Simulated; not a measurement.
## Energy ranking of TaAl5 structures

Level of theory: DFT PBE, scalar-relativistic, plane waves, PAW. Settings: cutoff 420 eV, Γ-centred meshes spaced at most about 0.3 Å⁻¹, and about 0.25 Å⁻¹ or finer for metals (2π included), Gaussian smearing. No spin polarisation.

Formation energies are uncorrected and refer to the elements' standard structures at the same level.

Temperature and zero-point effects are left out. Larger cells and other orderings weren't all tried, so the list isn't exhaustive. Spin–orbit coupling, which can matter for Ta, is left out.

Invented guesses were relaxed alike, and ends that match in structure were merged. ΔE counts from the first row. Coordination counts all near atoms (those within 1.25 times the shortest distance at each site; a plus sign parts nearer from farther groups; a slash parts the counts of unlike sites). The ends were matched against large subsets of the Crystallography Open Database and the Materials Project, so a missing match doesn't prove that a structure is unreported.

```tsv
#	reached from	type and space group	atoms	Å³/atom	coordination	ΔE (meV/atom)	gap on mesh (eV)	in databases
1	LuCu5 type (F-43m)	F-43m (No. 216)	6	16.1	Ta 16, Al 6+6/16	0	0.00	no match
2	Mg5Pd type (P-62m)	P-62m (No. 189)	6	16.5	Ta 12, Al 12	69	0.00	no match
3	NdPt5 type (P6/mmm)	CaCu5, P6/mmm (No. 191)	6	16.8	Ta 6+12, Al 8/6+6	347	0.00	no match
4	random cell	P4/mmm (No. 123)	6	34.3	Ta 6, Al 2/3	1175	0.00	no match
5	random cell	P-43m (No. 215)	6	33.6	Ta 4, Al 2/4	1512	0.00	no match
```

The lowest: Space group F-43m (No. 216), cubic, a = 7.286 Å. Around Ta lie 16 Al at 3.02–3.16 Å; around Al on a site of symmetry 3m lie 6 Al at 2.57–2.58 Å, 3 Ta at 3.02 Å and 3 Al at 3.02 Å; around Al on a site of symmetry -43m lie 12 Al at 3.02 Å and 4 Ta at 3.16 Å. Its energy over the elements is −0.07 eV/atom. A negative formation energy is needed for stability but isn't enough: competing phases decide. An observed structure of this formula, if there is one, may be missing.

```xyz
6
Lattice="0.0000 3.6432 3.6432 3.6432 0.0000 3.6432 3.6432 3.6432 0.0000" Properties=species:S:1:pos:R:3 pbc="T T T"
Ta    0.0000    0.0000    0.0000
Al    4.5546    2.7318    4.5546
Al    4.5546    4.5546    2.7318
Al    2.7318    2.7318    2.7318
Al    2.7318    4.5546    4.5546
Al    5.4648    5.4648    5.4648
```

The second: Space group P-62m (No. 189), hexagonal, a = 4.993 Å, c = 4.572 Å. Ta is surrounded by 12 Al at 2.82–2.88 Å; Al on a site of symmetry m2m has 2 Ta at 2.82 Å and 10 Al at 2.83–2.90 Å; Al on a site of symmetry -6 has 9 Al at 2.83–2.88 Å and 3 Ta at 2.88 Å. Counting all near atoms, the first has Ta 16, Al 6+6/16 and the second has Ta 12, Al 12. Cells relaxed within their symmetry can be saddle points.

```
Ta Al
1.0
     4.99299    0.00000    0.00000
    -2.49650    4.32406    0.00000
     0.00000    0.00000    4.57187
Ta Al
1 5
Direct
  0.00000 0.00000 0.00000
  0.32962 0.00000 0.50000
  0.67038 0.67038 0.50000
  0.00000 0.32962 0.50000
  0.33333 0.66667 0.00000
  0.66667 0.33333 0.00000
```

Some candidate types were left out of the draw beforehand, so a known form may be missing.
